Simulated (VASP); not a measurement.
## MgSe (zincblende): one PBE dielectric-response calculation in two programs

```cif
data_structure
_symmetry_space_group_name_H-M 'P 1'
_symmetry_Int_Tables_number 1
_cell_length_a 4.2052
_cell_length_b 4.2052
_cell_length_c 4.2052
_cell_angle_alpha 60.000
_cell_angle_beta 60.000
_cell_angle_gamma 60.000
_cell_volume 52.58
loop_
_atom_site_label
_atom_site_type_symbol
_atom_site_fract_x
_atom_site_fract_y
_atom_site_fract_z
_atom_site_occupancy
Mg1 Mg 0.00000 0.00000 0.00000 1
Se1 Se 0.25000 0.25000 0.25000 1
```

The two codes use different PAW datasets and cutoffs. VASP's cell holds 8 valence electrons and the unnamed code's 26. The unnamed code refines its k mesh for the response by itself, so the meshes differ.

Cutoffs: 520 eV in VASP, 420 eV in the unnamed code. k meshes: 10×10×10 and 6×6×6.

```
                                                                VASP           unnamed
                 ε∞ with local fields (xx, yy, zz)  4.64, 4.64, 4.64  4.66, 4.66, 4.66
mean Born charge by atom, in the order of the cell     1.90, -1.90 e     1.90, -1.90 e
```
